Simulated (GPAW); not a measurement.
Runs of GPAW 26.7.0 on GaF. It takes space group P4/mmm (No. 123, tetragonal). Conventional cell: a = 2.888 Å, b = 2.888 Å, c = 3.916 Å, α = 90.00°, β = 90.00°, γ = 90.00°. Ga (site symmetry 4/mmm) has 8 F at 2.83 Å and 4 Ga at 2.89 Å as nearest neighbours. F (site symmetry 4/mmm) is surrounded by 8 Ga at 2.83 Å and 4 F at 2.89 Å. The cell was built by a generator and needn't be a form met in nature.

| task | level | cell | k mesh | cutoff (eV) | smearing | response ecut | eta | response k mesh | domega0 | omega2 | gap on the mesh (eV) | pressure (GPa) | relaxed volume (Å³/atom) |
| --- | --- | --- | --- | --- | --- | --- | --- | --- | --- | --- | --- | --- | --- |
| optical spectrum | RPBE | as given | 7 × 7 × 6 | 600 | fermi-dirac 0.001 eV | 50 eV | 0.1 eV | 18 × 18 × 13 | 0.05 eV | 10 eV | (a) | - | - |
| relaxation of cell and atoms | RPBE | relaxed | 9 × 9 × 7 | 800 | fermi-dirac 0.05 eV | - | - | - | - | - | 1.45 | 0.0 | (b) |
| relaxation of cell and atoms | RPBE+D3(BJ) | relaxed | 9 × 9 × 7 | 800 | fermi-dirac 0.05 eV | - | - | - | - | - | 0.68 | -0.1 | 13.45 |
| relaxation of cell and atoms | RPBE+D4 | relaxed | 9 × 9 × 7 | 800 | fermi-dirac 0.05 eV | - | - | - | - | - | 1.05 | 0.2 | 14.89 |

Alike in all rows: potentials or basis the program's PAW data sets (release 1.2.1) made for this functional, pw; no spin polarisation.

**Question.** Fill in the values left out.

**Answer.** (a) 0.73; (b) 16.30.

Caveats: an odd mesh through Γ misses points on the zone boundary, where band edges often lie; the data sets keep Ga 3d, Li 1s and Be 1s frozen, and some such compounds lay over 1.5 % in volume off other programs (some runs); the real-space grid changes only in steps as the cell moves (some runs); the long-wavelength limit can be off by a per cent or two (some runs); independent-particle spectra lack excitons (some runs); the volume moved by over 15 % at a fixed basis, so the end points are rough (some runs).

A k mesh can miss the band edges, and the runs leave out spin-orbit coupling on Ga.

Runs at the PBE level aren't shown here.

Timing: 4 timed runs behind this (inputs of 2 atoms) took 2.7 to 4 min of wall time each, on one thread of Arm Neoverse V1. Of these: RPBE+D3(BJ) cell relaxation, 2.7 min; RPBE+D4 cell relaxation, 3.1 min; RPBE cell relaxation, 3.3 min. Each time covers all that its run computed. The hosts were shared, so the times are rough.
